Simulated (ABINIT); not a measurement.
Here is an ABINIT 10.8.3 (patched build) calculation.

run.abi

```
# Pseudopotentials
pp_dirpath "./"
pseudos "Ta.GGA_PBE-JTH.xml, S.GGA_PBE-JTH.xml"

# Structure
acell 2.80481 2.80481 7.53372 Angstrom
rprim
     1.0000000000     0.0000000000     0.0000000000
     0.0000000000     1.0000000000     0.0000000000
     0.0000000000     0.0000000000     1.0000000000
ntypat 2
znucl 73 16
natom 3
typat 1 1 2
xred
     0.5000000000     0.5000000000     0.1859300000
     0.5000000000     0.5000000000     0.8140700000
     0.5000000000     0.5000000000     0.5000000000

# Plane-wave basis
ecut 20.0
pawecutdg 40.0
pawxcdev 0

# k points
kptopt 1
ngkpt 9 9 4
nshiftk 1
shiftk 0.0 0.0 0.0

# Exchange and correlation
ixc 11

# Bands and occupations
nband 20
occopt 3
tsmear 0.00183747

# SCF cycle
nstep 100
tolvrs 1.0e-9

# Output
iomode 3
prtwf 0
prteig 0
prtebands 0
enunit 1
prtden 1
prtvha 1
prtvclmb 1
prtpot 1
```

Potentials or basis: JTH PAW PBE v2.0.

The run is started by

```bash
$ abinit run.abi > log 2>&1
```

Problem. Estimate the largest force.

Solution. 0.028 eV/Å.

Problem. What does it give for the band gap on the k mesh?

Solution. None (metal or under the smearing width).

Problem. Predict the pressure.

Solution. -0.1 GPa.

Stress tensor (GPa, compression positive):
```
-0.30  0.00  0.00
 0.00 -0.30  0.00
 0.00  0.00  0.30
```

The run has no spin-orbit coupling, so splittings on Ta are missing.

Timing: the PBE single point behind this (3 atoms in its input) took 63 s (wall time) on one thread of Arm Neoverse V1. The host was shared with other jobs, which can slow a run.
